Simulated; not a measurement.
Two states of FeF3

```
Fe F
1.0
     3.88982    0.00000    0.00000
     0.00000    3.88982    0.00000
     0.00000    0.00000    7.77964
Fe F
2 6
Direct
  0.00000 0.00000 0.00000
  0.00000 0.00000 0.50000
  0.50000 0.00000 0.00000
  0.50000 0.00000 0.50000
  0.00000 0.50000 0.00000
  0.00000 0.50000 0.50000
  0.00000 0.00000 0.25000
  0.00000 0.00000 0.75000
```

Single point with PBE. Cutoff 420 eV, PAW datasets, 5×5×3 Γ-centred k mesh, fermi-dirac filling (width 0.0672 eV).

State A: Fe1 up, Fe2 up (collinear spin). State B: Fe1 up, Fe2 down (collinear spin).

**Question.** Which state is lower, and how do they differ?

**Answer.** State B is lower by 28.8 meV an atom at zero smearing; in free energy at this smearing B lies -27.7 meV an atom from A.

```
state  free energy (meV/atom)  largest moment in a small sphere (μB)  net moment (μB/cell)           gap on mesh (eV)  pressure (GPa)  largest force (eV/Å)
    A                    27.7                                   3.90                  9.80  0.02 (under the smearing)             1.6                  0.00
    B                     0.0                                   3.89                  0.00                       0.20             1.2                  0.00
```

Origin: a known structure type with other elements, at an estimated volume, so it need not be a known compound. Caveats: semilocal functionals often miss the gap of such magnets; the k mesh is coarse if the cell is a metal; the gap is not wide against the smearing.

Of two timed runs behind this (inputs of 8 atoms), the shorter needed 52 s of wall time and the longer 60 s, on one thread (processor not recorded). The program was a development build.
